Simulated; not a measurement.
Input

```yaml
crystal:
  lattice:
    - [6.021304657, -2.5267810979, 0.0]
    - [6.021304657, 2.5267810979, 0.0]
    - [0.0, 0.0, 10.1717717464]
  atoms:
    - { symbol: I, position: [0.8548232227, 0.1451767773, 0.1209770685] }
    - { symbol: I, position: [0.6451767773, 0.3548232227, 0.6209770685] }
    - { symbol: I, position: [0.1451767773, 0.8548232227, 0.8790229315] }
    - { symbol: I, position: [0.3548232227, 0.6451767773, 0.3790229315] }
hamiltonian:
  xc: revpbe
  pseudopotentials:
    kind: paw
    paw:
      I: "pseudopotentials/I.paw"
basis:
  ecutwfc: 420
  fft_grid_basis: typed
kpoints:
  mp_grid: { grid: [7, 7, 3], shift: [0, 0, 0] }
magnetization:
  spin_polarized: false
scf:
  occupations: { method: fermi_dirac, width: 0.05 }
output:
  stress: true
```

Output

```
Engine: dft, x86_64-unknown-linux-gnu
Pseudopotentials: kind: paw
Pseudopotential: I, paw, valence charge 17, recommended cutoff 420 eV (normal) 
Functional definition: revPBE
  parameter kappa = 1.245
  parameter beta = 0.06672455060314922
  exchange = pbe_x(kappa = kappa, mu = beta*pi^2/3)
  correlation = pbe_c(beta = beta)
Crystal: 4 atoms, lattice volume = 309.517 Å³
Basis set: ecut = 420 eV, 6061 PW (Γ)
Bands: 39, of which v1, the nominal top of the filled ones, is band 34 counted from 1 (33 counted from 0)
Symmetry: 8 space group operations
Space group: Cmce (ITA 64), of the structure as read, at distance tolerance 6.8e-5 Å
k-points: 32 of 147
Non-local potential: I, projectors of the file, l = 0: 2, l = 1: 2, l = 2: 2, l = 3: 2
PAW form: soft (Blöchl's): semilocal exchange-correlation on the pseudo side does not see the compensation charge
PAW frozen core: I, regenerated for the run's functional, and the local potential with it (the file was generated under x = pbe(κ = 0.804, μ = 0.2195149727645171), c = pbe(β = 0.06672455060314922))
PAW one-centre angular grid: I, 590 points (default); XC on 64 Gauss nodes
Initial density: superposition of atomic densities (neutral atoms: chi_scale 0, normalization atom), corrected by the library's trained network
Initial wavefunctions: pseudopotential atomic-orbital guess
Functional: x = revpbe(κ = 1.245, μ = 0.2195149727645171), c = pbe(β = 0.06672455060314922)
SCF iter   1: F=—  HF=-30077.765224 eV  |F-HF|=—  |Δ(HF+E_count)|=         —  Δρ=1.20e-3  dr2=3.12e-3  ethr=1.77e-3  ⟨swp⟩=10.5  Hψ=6108  notcnv=0
SCF iter   2: F=—  HF=-30077.762525 eV  |F-HF|=—  |Δ(HF+E_count)|=   2.70e-3  Δρ=5.70e-4  dr2=7.19e-4  ethr=4.59e-6  ⟨swp⟩=3.4  Hψ=3139  notcnv=0
SCF iter   3: F=—  HF=-30077.762536 eV  |F-HF|=—  |Δ(HF+E_count)|=   1.15e-5  Δρ=2.99e-4  dr2=2.05e-4  ethr=1.06e-6  ⟨swp⟩=2.0  Hψ=1717  notcnv=0
SCF iter   4: F=—  HF=-30077.762910 eV  |F-HF|=—  |Δ(HF+E_count)|=   3.73e-4  Δρ=4.98e-5  dr2=9.96e-6  ethr=3.02e-7  ⟨swp⟩=2.0  Hψ=1846  notcnv=0
SCF iter   5: F=—  HF=-30077.762957 eV  |F-HF|=—  |Δ(HF+E_count)|=   4.71e-5  Δρ=1.65e-5  dr2=1.19e-6  ethr=1.47e-8  ⟨swp⟩=2.0  Hψ=1696  notcnv=0
SCF iter   6: F=-30077.762958 eV  HF=-30077.762958 eV  |F-HF|=9.19e-8  |Δ(HF+E_count)|=   1.11e-6  Δρ=5.47e-6  dr2=7.31e-8  ethr=1.47e-10  ⟨swp⟩=4.0  Hψ=5568  notcnv=0
SCF 1 converged in 6 iterations: F = -30077.762958 eV  dr2 = 7.31e-8
SCF converged after 6 iterations
Free energy (F): -30077.762958 eV
Harris-Foulkes:  -30077.762958 eV  (|F-HF|=9.19e-8)
Internal energy: -30077.762949 eV  (E = F + TS)
E sigma→0 (E₀):  -30077.762953 eV
Entropy (-TS):   -0.000009 eV (-0.002 meV/atom)
Fermi energy:    0.259455 eV
--- Per-component energies (eV) ---
  E_band       = -1914.853310
  E_kinetic    = 748.895403
  E_local      = -11528.064337  (includes V_loc(G=0)·N_el)
  E_nonlocal   = -370.236986
  E_hartree    = 5698.507772
  E_xc         = -509.591095
  E_vxc        = -508.885764  (∫ρ·V_xc dr)
  E_paw        = -19284.331143  (= ΣΔE_a)
  E_vpaw       = -1653.554492  (= ΣTr[D̂ρ^β])
  E_aug_tail   = -0.000077  (compensation charges beyond the density's cutoff)
  E_ewald      = -4832.767479
  E_core_change = -0.175007  (= ΣΔE_core)
  E_smearing   = -0.000009  (= −TS)
  E_closure    = -0.000000  (closes the sum)
  Σ components = -30077.762958   (vs F -30077.762958, Δ=0.00e0)
--- Stress (GPa, compression-positive) ---
        0.010510       0.000000       0.000000
        0.000000      -0.733267       0.000000
        0.000000       0.000000      -1.520119
  P = ⅓ Tr σ = -0.7476 GPa (-7.476 kbar)
```

Cost: the revPBE equation of state behind this (4 atoms in its input) took 20 s of wall time on one thread (processor not recorded). The program was a development build.
